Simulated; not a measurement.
Computed with DFT PBE, scalar-relativistic, plane waves, PAW. Settings: cutoff 420 eV, Γ-centred meshes spaced at most about 0.3 Å⁻¹, and about 0.25 Å⁻¹ or finer for metals (2π included), Gaussian smearing. Spin is collinear.

Temperature and zero-point effects are left out.

Compare these two cells of Sr2NiS3, each relaxed at this level.

A. (parallel moments up to 0.2 μB)

```yaml
crystal:
  lattice:
    - [4.35794, 0.00000, 0.00000]
    - [0.00000, 4.35794, 0.00000]
    - [0.00000, 0.00000, 7.64117]
  atoms:
    - { symbol: Sr, position: [0.50000, 0.50000, 0.26895] }
    - { symbol: Sr, position: [0.50000, 0.50000, 0.73105] }
    - { symbol: Ni, position: [0.00000, 0.00000, 0.00000] }
    - { symbol: S, position: [0.00000, 0.50000, 0.00000] }
    - { symbol: S, position: [0.50000, 0.00000, 0.00000] }
    - { symbol: S, position: [0.00000, 0.00000, 0.50000] }
```

B. (parallel moments up to 1.2 μB)

```yaml
crystal:
  lattice:
    - [3.90900, 0.00000, 0.00000]
    - [0.00000, 3.90900, 0.00000]
    - [0.00000, 0.00000, 10.02301]
  atoms:
    - { symbol: Sr, position: [0.00000, 0.00000, 0.92123] }
    - { symbol: Sr, position: [0.50000, 0.50000, 0.53597] }
    - { symbol: Ni, position: [0.50000, 0.50000, 0.19467] }
    - { symbol: S, position: [0.00000, 0.00000, 0.62837] }
    - { symbol: S, position: [0.50000, 0.50000, 0.97465] }
    - { symbol: S, position: [0.00000, 0.00000, 0.24512] }
```

Question: Which is lower in energy, and by how much?

Answer: A is lower, by 74 meV/atom. A has space group P4/mmm (No. 123), 24.2 Å³/atom and no gap on its mesh; B has space group P4mm (No. 99), 25.5 Å³/atom and no gap. Counting S atoms around Ni and Sr (those within 1.25 times the shortest such distance or 1.15 times the sum of covalent radii; a plus sign parts nearer from farther groups; a slash parts the counts of unlike sites), A has Sr 4+4, Ni 4 and B has Sr 4/5+1, Ni 1. The denser one is the lower, and pressure would at first widen the difference. In A, Sr is surrounded by 4 S at 3.00 Å, 1 Sr at 3.53 Å and 4 S at 3.55 Å; Ni has 4 S at 2.18 Å, 8 Sr at 3.70 Å and 2 S at 3.82 Å; S on a site of symmetry mmm is surrounded by 2 Ni at 2.18 Å and 4 Sr at 3.00 Å; 1 more site not described. In B, around Sr on its first site lie 5 S at 2.82–2.94 Å and 1 S at 3.25 Å; around Ni lie 1 S at 2.21 Å, 4 S at 2.81 Å and 1 Sr at 3.42 Å; S on its first site has 5 Sr at 2.92–2.94 Å; 3 more sites not described. Both come from invented guesses. The lowest form computed isn't among them: it has space group Cmmm (No. 65), 24.0 Å³/atom and lies 175 meV/atom below the best shown.

No Hubbard U is applied to the 3d shell of Ni. The magnetic state reached may not be the lowest. Cells relaxed within their symmetry can be saddle points. Some structure types and database cells were kept out of the candidates from the start, so a known form may be missing.
